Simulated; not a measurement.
Computed with DFT PBE, scalar-relativistic, plane waves, PAW. Settings: cutoff 420 eV, Γ-centred meshes spaced at most about 0.3 Å⁻¹, and about 0.25 Å⁻¹ or finer for metals (2π included), Gaussian smearing. No spin polarisation.

All energies are static (0 K, no zero-point motion).

**Question.** Order these relaxed structures of Ta2Si2O by energy, lowest first, with the energy over the lowest of them.
A.

```cif
data_structure
_symmetry_space_group_name_H-M 'Immm'
_symmetry_Int_Tables_number 71
_cell_length_a 4.0511
_cell_length_b 4.8869
_cell_length_c 7.3115
_cell_angle_alpha 90.000
_cell_angle_beta 90.000
_cell_angle_gamma 90.000
_cell_volume 144.75
loop_
_atom_site_label
_atom_site_type_symbol
_atom_site_symmetry_multiplicity
_atom_site_Wyckoff_symbol
_atom_site_fract_x
_atom_site_fract_y
_atom_site_fract_z
_atom_site_occupancy
Ta1 Ta 4 j 0.00000 0.50000 0.18716 1
Si1 Si 4 h 0.50000 0.74860 0.00000 1
O1 O 2 a 0.00000 0.00000 0.00000 1
```

B.

```cif
data_structure
_symmetry_space_group_name_H-M 'I4/mmm'
_symmetry_Int_Tables_number 139
_cell_length_a 5.1101
_cell_length_b 5.1101
_cell_length_c 6.3005
_cell_angle_alpha 90.000
_cell_angle_beta 90.000
_cell_angle_gamma 90.000
_cell_volume 164.53
loop_
_atom_site_label
_atom_site_type_symbol
_atom_site_symmetry_multiplicity
_atom_site_Wyckoff_symbol
_atom_site_fract_x
_atom_site_fract_y
_atom_site_fract_z
_atom_site_occupancy
Ta1 Ta 4 d 0.50000 0.00000 0.25000 1
Si1 Si 4 e 0.00000 0.00000 0.71819 1
O1 O 2 a 0.00000 0.00000 0.00000 1
```

C.

```cif
data_structure
_symmetry_space_group_name_H-M 'R-3m:H'
_symmetry_Int_Tables_number 166
_cell_length_a 3.4074
_cell_length_b 3.4074
_cell_length_c 21.4323
_cell_angle_alpha 90.000
_cell_angle_beta 90.000
_cell_angle_gamma 120.000
_cell_volume 215.50
loop_
_atom_site_label
_atom_site_type_symbol
_atom_site_symmetry_multiplicity
_atom_site_Wyckoff_symbol
_atom_site_fract_x
_atom_site_fract_y
_atom_site_fract_z
_atom_site_occupancy
Ta1 Ta 6 c 0.66667 0.33333 0.06303 1
Si1 Si 6 c 0.00000 0.00000 0.13720 1
O1 O 3 a 0.00000 0.00000 0.00000 1
```

**Answer.** C (0 meV/atom), A (296 meV/atom), B (531 meV/atom). Forms: C R-3m; A Immm; B I4/mmm. C holds Si–Si nets (shortest 2.34 Å); A holds Si–Si chains (shortest 2.43 Å) (bonds between like non-metal atoms; other contacts aren't counted). All come from invented guesses. The lowest form computed isn't among them: it has space group P4mm (No. 99), 14.5 Å³/atom and lies 100 meV/atom below the best shown.

Spin–orbit coupling, which can matter for Ta, is left out. Cells relaxed within their symmetry can be saddle points. Some types were kept out of the candidates beforehand, so the set may lack a known form.
